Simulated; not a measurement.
**Two states of TiAs**

```
Ti As
1.0
     2.78225    2.78225    0.00000
    -2.78225    2.78225    0.00000
     0.00000    0.00000    5.56449
Ti As
2 2
Cartesian
  0.0000 0.0000 0.0000
  0.0000 2.7822 2.7822
  1.3911 1.3911 1.3911
  -1.3911 1.3911 4.1734
```

Single point with PBE, with U_eff = 2.6 eV on Ti d (all-electron-ortho-atomic projectors). Cutoff 420 eV, PAW datasets, 6×6×4 Γ-centred k mesh, gaussian filling (width 0.093 eV).

State A: no moments (collinear spin). State B: Ti1 up, Ti2 up (collinear spin).

Question: Compare the two self-consistent states.

Answer: State B is lower by 19.7 meV an atom at zero smearing.

```csv
state,free energy (meV/atom),largest moment in a small sphere (μB),net moment (μB/cell),gap on mesh (eV),pressure (GPa),largest force (eV/Å)
A,19.6,0.00,0.00,metal,12.2,0.00
B,0.0,0.89,1.91,metal,15.7,0.18
```

Origin: a known structure type with other elements, at an estimated volume, so it need not be a known compound. Caveats: atoms or cell far from equilibrium; the state breaks the symmetry of the cell.

Cost: of two timed runs behind this (inputs of 4 atoms), the shorter took 1.8 min of wall time and the longer 2.1 min, on one thread (processor not recorded). The program was a development build.
